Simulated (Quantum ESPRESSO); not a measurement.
# MgO (Periclase): zone-centre phonons, part 2 of 5

Which modes does MgO (Periclase) have at the zone centre?

Quantum ESPRESSO 7.5; DFT PBEsol, scalar-relativistic, plane waves, GBRV ultrasoft pseudopotentials.

So far. Step 3 (Relaxation): Little changed from the start: no atom moved by 0.005 Å and no cell edge by 0.1 %. Step 4 (Ground state): The cell stands at -0.10 GPa, close enough for phonons.

The database entry behind the starting cell differs from later determinations by our own check (about 0.1 % long), so it need not match the best structure at ambient conditions.

## 5. Zone-centre response

At q = 0 one unit cell holds all displacements; symmetry groups them into irreducible representations that are solved one by one. The response to a field gives ε∞ and the Born charges, which polar modes need.

File ph.in:

```
phonons
&INPUTPH
  prefix = 'x'
  outdir = './tmp'
  fildyn = 'g.dyn'
  tr2_ph = 1.0d-18
  epsil  = .true.
/
0.000000000000 0.000000000000 0.000000000000
```

Launch:

```bash
$ OMP_NUM_THREADS=1 mpirun -n 4 ph.x -nk 4 -in ph.in > ph.out
```

What it wrote:

```text
[banners, grids, parts of the stress and lines that vanish by symmetry left out]
[banner, memory and clock lines left out]
Program PHONON v.7.5

     ./tmp/x.save/

     IMPORTANT: XC functional enforced from input :
     Exchange-correlation= PBESOL
                           (   1   4  10   8   0   0   0)
     Any further DFT definition will be discarded
     Please, verify this is what you really want

     G-vector sticks info

     Check: negative core charge=   -0.000001
     Reading collected, re-writing distributed wavefunctions in ./tmp/

     Number and degeneracy of irreps per q-point
       N         xq(1)         xq(2)         xq(3)   N irreps
       1   0.000000000   0.000000000   0.000000000       2
        3   3

     Calculation of q =    0.0000000   0.0000000   0.0000000

     phonons

     bravais-lattice index     =            0
     lattice parameter (alat)  =       5.6330  a.u.
     unit-cell volume          =     126.3906 (a.u.)^3
     number of atoms/cell      =            2
     number of atomic types    =            2
     kinetic-energy cut-off    =      55.0000  Ry
     charge density cut-off    =     440.0000  Ry
     convergence threshold     =      1.0E-18
     beta                      =       0.7000
     number of iterations used =            4
     Exchange-correlation= PBESOL
                           (   1   4  10   8   0   0   0)

     celldm(1)=    5.63304  celldm(2)=    0.00000  celldm(3)=    0.00000
     celldm(4)=    0.00000  celldm(5)=    0.00000  celldm(6)=    0.00000

     crystal axes: (cart. coord. in units of alat)
               a(1) = ( -0.7071  0.0000  0.7071 )
               a(2) = (  0.0000  0.7071  0.7071 )
               a(3) = ( -0.7071  0.7071  0.0000 )

     reciprocal axes: (cart. coord. in units 2 pi/alat)
               b(1) = ( -0.7071 -0.7071  0.7071 )
               b(2) = (  0.7071  0.7071  0.7071 )
               b(3) = ( -0.7071  0.7071 -0.7071 )

     Atoms inside the unit cell:

     Cartesian axes

     site n.  atom      mass           positions (alat units)
        1  Mg     24.3050   tau(    1) = (    0.00000    0.00000    0.00000  )
        2  O      15.9990   tau(    2) = (   -0.70711    0.70711    0.70711  )

     Computing dynamical matrix for
                    q = (   0.0000000   0.0000000   0.0000000 )

     49 Sym.Ops. (with q -> -q+G )

     G cutoff =  353.6546  (  19747 G-vectors)     FFT grid: ( 40, 40, 40)
     G cutoff =  176.8273  (   6879 G-vectors)  smooth grid: ( 27, 27, 27)
     number of k points=    72
                       cart. coord. in units 2pi/alat
        k(    1) = (   0.0000000   0.0000000   0.0000000), wk =   0.0011574
        k(    2) = (  -0.0589256   0.0589256  -0.0589256), wk =   0.0092593
        k(    3) = (  -0.1178511   0.1178511  -0.1178511), wk =   0.0092593
        [... further k-points left out ...]

     PseudoPot. # 1 for Mg read from file:
     ./pseudo/Mg.upf
     Pseudo is Ultrasoft, Zval = 10.0
     Using radial grid of  821 points,  7 beta functions with:
                l(1) =   0
                l(2) =   0
                l(3) =   0
                l(4) =   1
                l(5) =   1
                l(6) =   2
                l(7) =   2
     Q(r) pseudized with  8 coefficients,  rinner =    1.200   1.200   1.200
                                                       1.200   1.200

     PseudoPot. # 2 for O  read from file:
     ./pseudo/O.upf
     Pseudo is Ultrasoft + core correction, Zval =  6.0
     Using radial grid of  737 points,  5 beta functions with:
                l(1) =   0
                l(2) =   0
                l(3) =   1
                l(4) =   1
                l(5) =   2
     Q(r) pseudized with  8 coefficients,  rinner =    0.900   0.900   0.900
                                                       0.900   0.900

     Mode symmetry, O_h (m-3m)  point group:

     Electric field:
     Dielectric constant
     Born effective charges as d Force / d E

     Atomic displacements:
     There are    2 irreducible representations

     Representation     1      3 modes -  To be done

     Representation     2      3 modes -  To be done

     Alpha used in Ewald sum =   2.8000

     Electric Fields Calculation

      iter #   1   av.it.:   6.2
      thresh= 1.000E-02 alpha_mix =  0.700 |ddv_scf|^2 =  1.610E-08

      iter #   2   av.it.:  11.5
      thresh= 1.269E-05 alpha_mix =  0.700 |ddv_scf|^2 =  6.107E-10

      iter #   3   av.it.:  10.9
      thresh= 2.471E-06 alpha_mix =  0.700 |ddv_scf|^2 =  3.733E-11

      iter #   4   av.it.:  10.9
      thresh= 6.110E-07 alpha_mix =  0.700 |ddv_scf|^2 =  1.938E-13

      iter #   5   av.it.:  11.7
      thresh= 4.402E-08 alpha_mix =  0.700 |ddv_scf|^2 =  3.483E-16

      iter #   6   av.it.:  11.6
      thresh= 1.866E-09 alpha_mix =  0.700 |ddv_scf|^2 =  3.787E-18

      iter #   7   av.it.:  11.6
      thresh= 1.946E-10 alpha_mix =  0.700 |ddv_scf|^2 =  1.743E-19

     End of electric fields calculation

          Dielectric constant in cartesian axis

          (       3.244540560      -0.000000000       0.000000000 )
          (      -0.000000000       3.244540560       0.000000000 )
          (      -0.000000000       0.000000000       3.244540560 )

          Effective charges (d Force / dE) in cartesian axis without acoustic sum rule applied (asr)

           atom    1  Mg    Mean Z*:        1.98693
      Ex  (        1.98693        0.00000        0.00000 )
      Ey  (        0.00000        1.98693       -0.00000 )
      Ez  (        0.00000       -0.00000        1.98693 )
           atom    2  O     Mean Z*:       -1.98476
      Ex  (       -1.98476       -0.00000       -0.00000 )
      Ey  (       -0.00000       -1.98476        0.00000 )
      Ez  (       -0.00000        0.00000       -1.98476 )

          Effective charges Sum: Mean:        0.00217
              0.00217       -0.00000       -0.00000
             -0.00000        0.00217        0.00000
             -0.00000       -0.00000        0.00217

          Effective charges (d Force / dE) in cartesian axis with asr applied:
           atom    1  Mg    Mean Z*:        1.98585
      E*x (        1.98585        0.00000        0.00000 )
      E*y (        0.00000        1.98585       -0.00000 )
      E*z (        0.00000       -0.00000        1.98585 )
           atom    2  O     Mean Z*:       -1.98585
      E*x (       -1.98585       -0.00000       -0.00000 )
      E*y (       -0.00000       -1.98585        0.00000 )
      E*z (       -0.00000        0.00000       -1.98585 )

     Representation #   1 modes #   1   2   3

     Self-consistent Calculation

      iter #   1   av.it.:   6.8
      thresh= 1.000E-02 alpha_mix =  0.700 |ddv_scf|^2 =  8.184E-07

      iter #   2   av.it.:  11.7
      thresh= 9.047E-05 alpha_mix =  0.700 |ddv_scf|^2 =  2.133E-09

      iter #   3   av.it.:  11.8
      thresh= 4.619E-06 alpha_mix =  0.700 |ddv_scf|^2 =  1.520E-11

      iter #   4   av.it.:  11.9
      thresh= 3.899E-07 alpha_mix =  0.700 |ddv_scf|^2 =  1.301E-13

      iter #   5   av.it.:  11.9
      thresh= 3.607E-08 alpha_mix =  0.700 |ddv_scf|^2 =  1.883E-15

      iter #   6   av.it.:  12.1
      thresh= 4.339E-09 alpha_mix =  0.700 |ddv_scf|^2 =  1.282E-17

      iter #   7   av.it.:  12.1
      thresh= 3.580E-10 alpha_mix =  0.700 |ddv_scf|^2 =  7.903E-19

     End of self-consistent calculation

     Convergence has been achieved

     Representation #   2 modes #   4   5   6

     Self-consistent Calculation

      iter #   1   av.it.:   7.6
      thresh= 1.000E-02 alpha_mix =  0.700 |ddv_scf|^2 =  3.396E-06

      iter #   2   av.it.:  12.0
      thresh= 1.843E-04 alpha_mix =  0.700 |ddv_scf|^2 =  3.201E-08

      iter #   3   av.it.:  12.5
      thresh= 1.789E-05 alpha_mix =  0.700 |ddv_scf|^2 =  3.494E-10

      iter #   4   av.it.:  12.1
      thresh= 1.869E-06 alpha_mix =  0.700 |ddv_scf|^2 =  2.475E-11

      iter #   5   av.it.:  11.9
      thresh= 4.975E-07 alpha_mix =  0.700 |ddv_scf|^2 =  1.002E-13

      iter #   6   av.it.:  12.7
      thresh= 3.166E-08 alpha_mix =  0.700 |ddv_scf|^2 =  6.422E-17

      iter #   7   av.it.:  12.0
      thresh= 8.014E-10 alpha_mix =  0.700 |ddv_scf|^2 =  5.431E-18

      iter #   8   av.it.:  11.9
      thresh= 2.330E-10 alpha_mix =  0.700 |ddv_scf|^2 =  1.356E-20

     End of self-consistent calculation

     Convergence has been achieved

     Number of q in the star =    1
     List of q in the star:
          1   0.000000000   0.000000000   0.000000000

          Dielectric constant in cartesian axis

          (       3.244540560      -0.000000000       0.000000000 )
          (      -0.000000000       3.244540560       0.000000000 )
          (      -0.000000000       0.000000000       3.244540560 )

          Effective charges (d Force / dE) in cartesian axis without acoustic sum rule applied (asr)

           atom    1  Mg    Mean Z*:        1.98693
      Ex  (        1.98693        0.00000        0.00000 )
      Ey  (        0.00000        1.98693       -0.00000 )
      Ez  (        0.00000       -0.00000        1.98693 )
           atom    2  O     Mean Z*:       -1.98476
      Ex  (       -1.98476       -0.00000       -0.00000 )
      Ey  (       -0.00000       -1.98476        0.00000 )
      Ez  (       -0.00000        0.00000       -1.98476 )

          Effective charges Sum: Mean:        0.00217
              0.00217       -0.00000       -0.00000
             -0.00000        0.00217        0.00000
             -0.00000       -0.00000        0.00217

          Effective charges (d Force / dE) in cartesian axis with asr applied:
           atom    1  Mg    Mean Z*:        1.98585
      E*x (        1.98585        0.00000        0.00000 )
      E*y (        0.00000        1.98585       -0.00000 )
      E*z (        0.00000       -0.00000        1.98585 )
           atom    2  O     Mean Z*:       -1.98585
      E*x (       -1.98585       -0.00000       -0.00000 )
      E*y (       -0.00000       -1.98585        0.00000 )
      E*z (       -0.00000        0.00000       -1.98585 )

     Diagonalizing the dynamical matrix

     q = (    0.000000000   0.000000000   0.000000000 )

 **************************************************************************
     freq (    1) =      -0.473794 [THz] =     -15.804074 [cm-1]
     freq (    2) =      -0.473794 [THz] =     -15.804074 [cm-1]
     freq (    3) =      -0.473794 [THz] =     -15.804074 [cm-1]
     freq (    4) =      11.565712 [THz] =     385.790638 [cm-1]
     freq (    5) =      11.565712 [THz] =     385.790638 [cm-1]
     freq (    6) =      11.565712 [THz] =     385.790638 [cm-1]
 **************************************************************************

     Mode symmetry, O_h (m-3m)  point group:

     freq (   1-   3) =        -15.8  [cm-1]   --> T_1u G_15  G_4- I
     freq (   4-   6) =        385.8  [cm-1]   --> T_1u G_15  G_4- I
```

The job ended after 60 s (4 MPI ranks of Intel Xeon Platinum 8488C (Sapphire Rapids), shared host).

Numbers from this step:

```yaml
miss_of_the_charge_sum_rule: 0.002170 e
largest_acoustic_frequency_at_the_zone_centre_before_the_sum_rule: -15.8 cm⁻¹
highest_optical_zone_centre_mode_no_lo_to_term: 385.8 cm⁻¹
lowest_optical_zone_centre_mode: 385.8 cm⁻¹
mean_high_frequency_dielectric_constant: 3.244
largest_born_charge_in_size_third_of_the_trace: 1.987 e
```

Born charge (rows field, columns displacement), before the sum rule (e), principal values of the symmetric part by kind of site:

```csv
atom,atoms with these values,low,middle,high,mean
Mg1,1,1.99,1.99,1.99,1.99
O2,1,-1.98,-1.98,-1.98,-1.98
```

In full for Mg1:

```
1.99 0.00 0.00
0.00 1.99 0.00
0.00 0.00 1.99
```

High-frequency dielectric tensor:

```
3.24 0.00 0.00
0.00 3.24 0.00
0.00 0.00 3.24
```

The acoustic modes at Γ come out as far as 15.8 cm⁻¹ from zero, where they should vanish, a sizeable error of basis and grid or of the response kernel of this functional; the Born charges miss their sum rule by 0.0022 e, which is good.

## 6. Modes with the sum rule

A rigid shift of the crystal must cost nothing, but grids and finite bases break this; the acoustic sum rule is imposed before the matrix is diagonalised again. With Born charges the intensities follow, and the static dielectric tensor.

File dynmat.in:

```
&INPUT
  fildyn = 'g.dyn'
  asr    = 'simple'
  fileig = 'dynmat.eig'
  lperm  = .true.
/
```

Launch:

```bash
$ dynmat.x -in dynmat.in > dynmat.out
```

What it wrote:

```text
[banner, memory and clock lines left out]
Program DYNMAT v.7.5

     Reading Dynamical Matrix from file g.dyn
     ...Force constants read
     ...epsilon and Z* read
     A direction for q was not specified:TO-LO splitting will be absent

     Polarizability (A^3 units)
     multiply by 0.572023 for Clausius-Mossotti correction
         3.345304   -0.000000   -0.000000
        -0.000000    3.345304    0.000000
         0.000000    0.000000    3.345304

     IR activities are in (D/A)^2/amu units

# mode   [cm-1]    [THz]      IR
    1     -0.00   -0.0000    0.0000
    2     -0.00   -0.0000    0.0000
    3      0.00    0.0000    0.0000
    4    386.03   11.5729    9.4302
    5    386.03   11.5729    9.4302
    6    386.03   11.5729    9.4302

Electronic dielectric permittivity tensor (relative, adimensional)
         3.244541   -0.000000   -0.000000
        -0.000000    3.244541    0.000000
         0.000000    0.000000    3.244541

 ... with zone-center polar mode contributions
        10.450818   -0.000000    0.000000
        -0.000000   10.450818    0.000000
         0.000000    0.000000   10.450818
```

Run time: 0.98 s. Hardware: 1 thread.

Numbers from this step:

```
highest optical zone-centre mode (no LO-TO term) : 386.0 cm⁻¹
lowest optical zone-centre mode                  : 386.0 cm⁻¹
mean static dielectric constant                  : 10.45
```

Unit eigenvectors of the mass-weighted matrix after the sum rule; no LO-TO term. Modes at Γ, with each element's share of the kinetic energy:

```csv
mode,frequency (cm⁻¹),symmetry,Mg %,O %
1,0.0,acoustic,60,40
2,0.0,acoustic,60,40
3,0.0,acoustic,60,40
4,386.0,T1u,40,60
5,386.0,T1u,40,60
6,386.0,T1u,40,60
```

Displacements in mode 5 (386.0 cm⁻¹), the largest set to 1:
```
Mg1  0.00  0.00 -0.66
O2   0.00  0.00  1.00
```

Degenerate modes summed, no LO-TO term. Lines of the infrared spectrum (strongest = 100):

```csv
position (cm⁻¹),lines merged,label,"IR intensity, relative"
386,3,T1u,100
```

Static dielectric tensor (ions relaxed, fixed cell):

```
10.45  0.00  0.00
 0.00 10.45  0.00
 0.00  0.00 10.45
```

The rule moves no optical mode by more than 0.3 cm⁻¹.

(Part 2 of 5 ends here.)

[Host names and launcher messages were left out of these logs when they were recorded.]

[Logs are printed without paths, hosts, clocks, repeated set-up lines and the standing remarks that a program may print on its own settings, such as how far it seeks lower states.]

[Hosts, paths, dates, database ids (printed as entryN), source tags and the programs' standing remarks are cut or masked in the printed files.]
